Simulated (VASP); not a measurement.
Wanted: the native input for a VASP 6.6.1 run.

| Quantity | Value |
| --- | --- |
| Task | single point |
| Functional | PBE |
| Dispersion | D3(BJ) |
| Potentials or basis | VASP PAW PBE potentials, release 64 (C, F, H) |
| Cutoff | 520 eV |
| k mesh | 2 × 2 × 1 |
| Occupations | gaussian, width 0.05 eV |
| Spin | no spin polarisation |
| Dipole correction | no |
| Further INCAR settings | LREAL = Auto; ALGO = Fast; EDIFF = 1e-07; NBANDS = 91 |

The structure of HC32F lies in POSCAR:

```
HC32F
1.0
    9.8640000000      0.0000000000      0.0000000000
   -4.9320000000      8.5424750000      0.0000000000
    0.0000000000      0.0000000000     12.0000000000
C F H
32 1 1
Direct
   -0.0012865484     -0.0005834375      0.0804759167
    0.1653261018      0.0826706546      0.0804026667
   -0.0013118558      0.2494040662      0.0804066667
    0.1653259113      0.3327379946      0.0802287500
   -0.0012652867      0.4994309026      0.0804729167
    0.1653583006      0.5827899994      0.0804078333
   -0.0012487742      0.7494426381      0.0805806667
    0.1654084711      0.8327707134      0.0805519167
    0.2487290911     -0.0005837887      0.0804963333
    0.4153899741      0.0826911404      0.0804932500
    0.2485257551      0.2492779903      0.0802608333
    0.4152685515      0.3324878329      0.0804240833
    0.2486187475      0.4994303173      0.0802633333
    0.4152536102      0.5829236843      0.0804153333
    0.2487313544      0.7494395945      0.0804973333
    0.4153813064      0.8327942429      0.0804928333
    0.4987415817     -0.0005796915      0.0805185000
    0.6653938291      0.0827509592      0.0805515833
    0.4987846890      0.2492804486      0.0804947500
    0.6654242590      0.3327343656      0.0805313333
    0.4987767352      0.4995058224      0.0807237500
    0.6656987559      0.5829220454      0.0807032500
    0.4987404751      0.7495462381      0.0805096667
    0.6654050004      0.8327801954      0.0805756667
    0.7487340046     -0.0005717313      0.0805676667
    0.9153961494      0.0827515445      0.0804946667
    0.7487481512      0.2494107387      0.0805451667
    0.9154008403      0.3327653871      0.0804829167
    0.7488278566      0.4994403847      0.0805964167
    0.9154624208      0.5827908188      0.0805695833
    0.7488283572      0.7495210697      0.0806340000
    0.9154507841      0.8327894433      0.0805731667
    0.4398726283      0.4418419720      0.3408020833
    0.4548146219      0.4493618067      0.2632539167
```

The cell was built by a generator and needn't be a form met in nature.

One way to write it, as run:

INCAR

```
PREC     = Accurate       # precision mode
ENCUT    = 520            # plane-wave cutoff, eV
EDIFF    = 1E-7           # SCF threshold, eV
ISMEAR   = 0              # smearing method
SIGMA    = 0.05           # smearing width, eV
LREAL    = Auto         
LASPH    = T              # aspherical terms in the spheres
NELM     = 100            # most SCF steps
ALGO     = Fast           # electronic algorithm
ISIF     = 2              # what is computed and relaxed
LWAVE    = F              # write WAVECAR
LCHARG   = F              # write CHGCAR
GGA      = PE             # functional
IVDW     = 12             # dispersion correction
NBANDS   = 91             # bands
```

KPOINTS

```
Automatic mesh
0
Gamma
  2 2 1
```

Potentials or basis: VASP PAW PBE potentials, release 64 (C, F, H).

Run with:

```sh
$ cat potpaw_PBE.64/C/POTCAR potpaw_PBE.64/F/POTCAR potpaw_PBE.64/H/POTCAR > POTCAR
$ mpirun -np 1 vasp_std > vasp.out
```

It gave:

```yaml
Largest_force: 0.304 eV/Å
Band_gap_on_the_k_mesh: 1.93 eV, direct
Dispersion_energy_per_atom: -0.087 eV
```

It took 8.1 min on 1 thread of Intel(R) Xeon(R) 6975P-C (Granite Rapids), on a shared host, peak memory 1.2 GiB.
